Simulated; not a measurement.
# CoO, rocksalt type: one geometry, two states

Aim: solve CoO, rocksalt type (a borrowed structure type, volume estimated) from each of its saved states, at one geometry and mesh, and see which is lowest and how they differ.

Program: an electronic-structure code. Level of theory: DFT, PBE, with U_eff = 1.77 eV on Co d, plane waves, PAW. These are calculated values, not measurements.

## 1. The structure

Symmetry: Fm-3m, No. 225, cubic system. Conventional cell: a = 4.328 Å, b = 4.328 Å, c = 4.328 Å, α = 90.00°, β = 90.00°, γ = 90.00°. Co (site symmetry m-3m) is surrounded by 6 O at 2.16 Å. Around O (site symmetry m-3m) lie 6 Co at 2.16 Å.

Symmetry-reduced, conventional setting; the input below types the cell that was run:

```cif
data_structure
_symmetry_space_group_name_H-M 'Fm-3m'
_symmetry_Int_Tables_number 225
_cell_length_a 4.3282
_cell_length_b 4.3282
_cell_length_c 4.3282
_cell_angle_alpha 90.000
_cell_angle_beta 90.000
_cell_angle_gamma 90.000
_cell_volume 81.08
loop_
_atom_site_label
_atom_site_type_symbol
_atom_site_symmetry_multiplicity
_atom_site_Wyckoff_symbol
_atom_site_fract_x
_atom_site_fract_y
_atom_site_fract_z
_atom_site_occupancy
Co1 Co 4 a 0.00000 0.00000 0.00000 1
O1 O 4 b 0.50000 0.00000 0.00000 1
```

The states: A, Co1 up, Co2 down (collinear spin); B, Co1 up, Co2 up (collinear spin). Each run reads its own saved solution as saved_state.

## 2. Run from state A

input.yaml

```yaml
crystal:
  lattice:
    - [4.32821534, 2.16410767, 2.16410767]
    - [2.16410767, 4.32821534, 2.16410767]
    - [2.16410767, 2.16410767, 4.32821534]
  atoms:
    - { symbol: Co, position: [0.0, 0.0, 0.0], spin: 3.0 }
    - { symbol: Co, position: [0.5, 0.5, 0.5], spin: -3.0 }
    - { symbol: O, position: [0.25, 0.25, 0.25] }
    - { symbol: O, position: [0.75, 0.75, 0.75] }
kpoints:
  mp_grid: { grid: [7, 7, 7], shift: [0, 0, 0] }
  band_path:
    path:
      - [0.0, 0.0, 0.0]
      - [0.5, 1.0, 0.5]
      - [0.875, 1.25, 0.875]
      - [1.125, 1.125, 0.75]
      - [0.0, 0.0, 0.0]
      - [1.0, 1.0, 1.0]
      - [1.0, 1.25, 0.75]
      - [0.5, 1.0, 0.5]
    npoints: 8
magnetization:
  spin_polarized: true
scf:
  occupations: { method: gaussian, width: 0.0304 }
  lower_state_search: "off"
  max_iter: 200
hamiltonian:
  pseudopotentials: { kind: paw }
  xc: pbe
  hubbard:
    projectors: all-electron-ortho-atomic
    sites: [{ species: Co, l: d, u_eff: 1.77 }]
basis:
  ecutwfc: 420
  fft_grid_basis: typed
output:
  forces: true
  stress: true
  eigenvalues: true
  bader: true
  populations: true
  elf: true
  write_potential: true
  volumetric_format: npy
  dos:
    e_range: [-12, 8]
    de: 0.05
    projected: { site_lists: { Co: [Co], O: [O] } }
checkpoint:
  read: saved_state
```

Output, shortened:

```text
Warning: checkpoint.read: basis.xc_grid differs: saved 1, current 2 (points along each axis for each point of the dense box; where the key is left out runs that use forces, runs that use the stress, dielectric runs by a finite field, finite-displacement phonons, runs of [...]
Warning: RAYON_NUM_THREADS=1 ignored (pool sized by the plan → 1); use --threads N
Co: projections on atomic orbitals take those of the free atom [Ne] 3s2 3p6 3d7 4s2, of charge +0.00 (hamiltonian.pseudopotentials.projection_atoms); the dataset's partial waves leave at most 1.4e-6 of an orbital's norm unspanned inside its sphere
O: projections on atomic orbitals take those of the free atom [He] 2s2 2p4, of charge +0.00 (hamiltonian.pseudopotentials.projection_atoms); the dataset's partial waves leave at most 1.9e-8 of an orbital's norm unspanned inside its sphere
[...]
Pseudopotentials: kind: paw
Pseudopotential: Co, paw, valence charge 17, recommended cutoff 420 eV (normal), Co.paw
Pseudopotential: O, paw, valence charge 6, recommended cutoff 420 eV (normal), O.paw
Functional definition: PBE
[...]
Crystal: 4 atoms, lattice volume = 40.541 Å³
Basis set: ecut = 420 eV, 803 PW (Γ), exchange–correlation on 72×72×72 points (8 copies of the dense FFT grid, shifted against one another)
Bands: 32, of which v1, the nominal top of the filled ones, is band 23 counted from 1 (22 counted from 0)
Symmetry: 12 space group operations
Space group: R-3m (ITA 166), of the structure as read, at distance tolerance 3.4e-5 Å
[...]
SCF converged after 10 iterations
Magnetization: 0.0000 μB (23.0000 up, 23.0000 down)
Absolute magnetization: 5.3922 μB (∫|ρ↑−ρ↓|, with the PAW one-centre terms)
Spin contamination: 2.8471 ħ² per cell (⟨S²⟩ above its minimum at these occupations)
Per-site moments (μB) at R_I (Å): [(2.4942474434556123, 0.892694413875), (-2.4942480155544717, 0.892694413875), (3.3522177614665554e-7, 0.892694413875), (3.352217760438368e-7, 0.892694413875)]
Free energy (F): -11383.558126 eV
[...]
E sigma→0 (E₀):  -11383.558126 eV
Fermi energy:    13.015556 eV
[...]
--- Forces (eV/Å), atoms counted from 1 ---
  atom   1  Co     0.00000000     0.00000000     0.00000000
  atom   2  Co     0.00000000     0.00000000    -0.00000000
  atom   3  O     -0.00000000    -0.00000000    -0.00000000
  atom   4  O      0.00000000     0.00000000     0.00000000
[...]
--- Stress (GPa, compression-positive) ---
       -4.921333      -0.322330      -0.322330
       -0.322330      -4.921333      -0.322330
       -0.322330      -0.322330      -4.921333
  P = ⅓ Tr σ = -4.9213 GPa (-49.213 kbar)
--- Band table (eV; the first three rows and the last of 88) ---
[...]
Occupation matrices written to <dir>
--- Löwdin populations: 4 sites ---
  site symbol       q [e]    m [muB]
     0     Co     15.8611     2.5699
     1     Co     15.8611    -2.5699
     2      O      7.0168     0.0000
     3      O      7.0168     0.0000
  spilling = 0.005309 (of n_electrons = 46.000000)
--- Bader charges: 4 sites ---
  site symbol  charge [e]  shift [e]    m [muB]
     0     Co      1.2567     0.0038     2.5823
     1     Co      1.2567     0.0038    -2.5823
     2      O     -1.2567     0.0038     0.0000
     3      O     -1.2567     0.0038     0.0000
  estimated error of the sums over rays = 3.7e-4 e
```

Wall time 38 s (1 thread of an Arm CPU, shared host); peak memory 0.44 GiB.

## 3. What state A looks like

Counts of states in windows (eV from the Fermi level; tetrahedra), total and projected:

| from | to | total | up | down | Co d | O p |
| --- | --- | --- | --- | --- | --- | --- |
| -8.0 | -7.0 | 0.44 | 0.22 | 0.22 | 0.10 | 0.26 |
| -7.0 | -6.0 | 3.06 | 1.53 | 1.53 | 0.71 | 1.93 |
| -6.0 | -5.0 | 4.88 | 2.44 | 2.44 | 2.43 | 2.30 |
| -5.0 | -4.0 | 3.18 | 1.59 | 1.59 | 1.27 | 1.80 |
| -4.0 | -3.0 | 2.46 | 1.23 | 1.23 | 1.49 | 0.92 |
| -3.0 | -2.0 | 4.95 | 2.48 | 2.48 | 3.69 | 1.13 |
| -2.0 | -1.0 | 5.54 | 2.77 | 2.77 | 3.77 | 1.62 |
| -1.0 | 0.0 | 1.48 | 0.74 | 0.74 | 1.14 | 0.33 |
| 0.0 | 1.0 | 0.49 | 0.24 | 0.24 | 0.45 | 0.03 |
| 1.0 | 2.0 | 3.25 | 1.63 | 1.63 | 2.83 | 0.24 |
| 2.0 | 3.0 | 2.37 | 1.18 | 1.18 | 1.84 | 0.41 |
| 3.0 | 4.0 | 0.20 | 0.10 | 0.10 | 0.02 | 0.05 |

On the mesh the valence top lies at -0.69 eV and the conduction bottom at 0.69 eV on this scale.

By element, from the tables in the log (a charge is positive for electrons lost): Löwdin charges also hold the electrons that the projection spills.

| element | atoms | Bader charge (e) | Bader volume (Å³) | Löwdin charge (e) | Bader moment, size (μB) |
| --- | --- | --- | --- | --- | --- |
| Co | 2 | +1.26 | 9.4 | +1.14 | 2.58 |
| O | 2 | -1.26 | 10.9 | -1.02 | 0.00 |

Löwdin charges rest on a small set of atomic orbitals that misses 0.5 % of the electrons, so they need not add up to the cell's charge and can differ from Bader's even in sign.

Eigenvalues of the corrected shells' occupation matrices:

| atom | shell | spin | eigenvalues |
| --- | --- | --- | --- |
| Co1 | d | up | 0.99 0.99 1.00 1.00 1.00 |
| Co1 | d | down | 0.07 0.17 0.17 0.99 0.99 |
| Co2 | d | up | 0.07 0.17 0.17 0.99 0.99 |
| Co2 | d | down | 0.99 0.99 1.00 1.00 1.00 |

The main site moments: Co1 up, Co2 down.

## 4. Run from state B

input.yaml, as its differences from that of step 2:

```diff
@@ -5,5 +5,6 @@
     - [2.16410767, 2.16410767, 4.32821534]
+  symmetry: { detect: false, time_reversal: true }
   atoms:
     - { symbol: Co, position: [0.0, 0.0, 0.0], spin: 3.0 }
-    - { symbol: Co, position: [0.5, 0.5, 0.5], spin: -3.0 }
+    - { symbol: Co, position: [0.5, 0.5, 0.5], spin: 3.0 }
     - { symbol: O, position: [0.25, 0.25, 0.25] }
@@ -12,13 +13,2 @@
   mp_grid: { grid: [7, 7, 7], shift: [0, 0, 0] }
-  band_path:
-    path:
-      - [0.0, 0.0, 0.0]
-      - [0.5, 1.0, 0.5]
-      - [0.875, 1.25, 0.875]
-      - [1.125, 1.125, 0.75]
-      - [0.0, 0.0, 0.0]
-      - [1.0, 1.0, 1.0]
-      - [1.0, 1.25, 0.75]
-      - [0.5, 1.0, 0.5]
-    npoints: 8
 magnetization:
```

Output, shortened:

```text
Warning: checkpoint.read: basis.xc_grid differs: saved 1, current 2 (points along each axis for each point of the dense box; where the key is left out runs that use forces, runs that use the stress, dielectric runs by a finite field, finite-displacement phonons, runs of [...]
Warning: RAYON_NUM_THREADS=1 ignored (pool sized by the plan → 1); use --threads N
Co: projections on atomic orbitals take those of the free atom [Ne] 3s2 3p6 3d7 4s2, of charge +0.00 (hamiltonian.pseudopotentials.projection_atoms); the dataset's partial waves leave at most 1.4e-6 of an orbital's norm unspanned inside its sphere
O: projections on atomic orbitals take those of the free atom [He] 2s2 2p4, of charge +0.00 (hamiltonian.pseudopotentials.projection_atoms); the dataset's partial waves leave at most 1.9e-8 of an orbital's norm unspanned inside its sphere
[...]
Pseudopotentials: kind: paw
Pseudopotential: Co, paw, valence charge 17, recommended cutoff 420 eV (normal), Co.paw
[...]
E sigma→0 (E₀):  -11383.337006 eV
Fermi energy:    13.105154 eV
[...]
--- Forces (eV/Å), atoms counted from 1 ---
  atom   1  Co     0.00000000     0.00000000     0.00000001
  atom   2  Co     0.00000000     0.00000000     0.00000000
  atom   3  O     -0.01045331    -0.01038371     0.08102705
  atom   4  O      0.01045331     0.01038371    -0.08102705
[...]
--- Stress (GPa, compression-positive) ---
       -2.531220      -0.371189       0.331821
       -0.371901      -2.529674       0.332153
        0.331436       0.331216      -1.958701
  P = ⅓ Tr σ = -2.3399 GPa (-23.399 kbar)
--- Band table (eV; the first three rows and the last of 344) ---
[...]
Occupation matrices written to <dir>
--- Löwdin populations: 4 sites ---
  site symbol       q [e]    m [muB]
     0     Co     15.8328     2.6639
     1     Co     15.8341     2.6673
     2      O      7.0403     0.3318
     3      O      7.0403     0.3318
  spilling = 0.005489 (of n_electrons = 46.000000)
--- Bader charges: 4 sites ---
  site symbol  charge [e]  shift [e]    m [muB]
     0     Co      1.2780     0.0038     2.6941
     1     Co      1.2763     0.0038     2.6978
     2      O     -1.2771     0.0038     0.3040
     3      O     -1.2771     0.0038     0.3040
  estimated error of the sums over rays = 3.8e-4 e
```

It took 2.3 min on 1 thread of an Arm CPU, shared host; peak memory 0.76 GiB.

## 5. State B: levels and charges

States per cell by energy window, from dos.tsv and pdos.tsv (tetrahedra; eV from the Fermi level):

| from | to | total | up | down | Co d | O p |
| --- | --- | --- | --- | --- | --- | --- |
| -8.0 | -7.0 | 0.99 | 0.95 | 0.04 | 0.29 | 0.54 |
| -7.0 | -6.0 | 3.71 | 2.54 | 1.17 | 1.33 | 2.05 |
| -6.0 | -5.0 | 3.24 | 2.24 | 1.00 | 1.49 | 1.60 |
| -5.0 | -4.0 | 4.26 | 1.88 | 2.39 | 2.18 | 1.98 |
| -4.0 | -3.0 | 4.02 | 2.68 | 1.34 | 2.59 | 1.33 |
| -3.0 | -2.0 | 3.94 | 3.59 | 0.35 | 2.66 | 1.13 |
| -2.0 | -1.0 | 4.66 | 1.45 | 3.20 | 3.35 | 1.22 |
| -1.0 | 0.0 | 1.17 | 0.66 | 0.50 | 0.67 | 0.49 |
| 0.0 | 1.0 | 1.41 | 0.00 | 1.41 | 1.32 | 0.07 |
| 1.0 | 2.0 | 2.83 | 0.03 | 2.81 | 2.51 | 0.16 |
| 2.0 | 3.0 | 1.88 | 0.07 | 1.81 | 1.36 | 0.38 |
| 3.0 | 4.0 | 0.22 | 0.13 | 0.09 | 0.02 | 0.05 |

On the mesh the valence top lies at -0.40 eV and the conduction bottom at 0.40 eV on this scale.

By element, from the tables in the log (a charge is positive for electrons lost): Löwdin charges also hold the electrons that the projection spills.

| element | atoms | Bader charge (e) | Bader volume (Å³) | Löwdin charge (e) | Bader moment, size (μB) |
| --- | --- | --- | --- | --- | --- |
| Co | 2 | +1.28 | 9.3 | +1.17 | 2.69 to 2.70 |
| O | 2 | -1.28 | 10.9 | -1.04 | 0.30 |

Löwdin charges rest on a small set of atomic orbitals that misses 0.5 % of the electrons, so they need not add up to the cell's charge and can differ from Bader's even in sign.

Occupation eigenvalues of the Hubbard shells:

| atom | shell | spin | eigenvalues |
| --- | --- | --- | --- |
| Co1 | d | up | 1.00 1.00 1.00 1.00 1.00 |
| Co1 | d | down | 0.08 0.14 0.14 0.98 0.98 |
| Co2 | d | up | 1.00 1.00 1.00 1.00 1.00 |
| Co2 | d | down | 0.07 0.14 0.15 0.98 0.98 |

The main site moments: Co1 up, Co2 up.

## 6. Comparison

| state | free energy (meV/atom) | largest site moment (μB) | size of the net moment (μB/cell) | gap (eV) | pressure (GPa) | largest force (eV/Å) | SCF cycles |
| --- | --- | --- | --- | --- | --- | --- | --- |
| A | 0.0 | 2.49 | 0.00 | 1.35 | -4.9 | 0.00 | 10 |
| B | 55.3 | 2.58 | 6.00 | 0.80 | -2.3 | 0.08 | 13 |

**Reading.** State A lies lowest, 55.3 meV per atom under state B. Gaps that take in a band path and gaps read on the mesh alone aren't sampled alike. At the same volume their pressures differ by 2.6 GPa. Every run converged, so convergence alone does not show that a state is the lowest.

Caveats: gaps of Fe, Co and Ni magnets can come out low on these datasets.
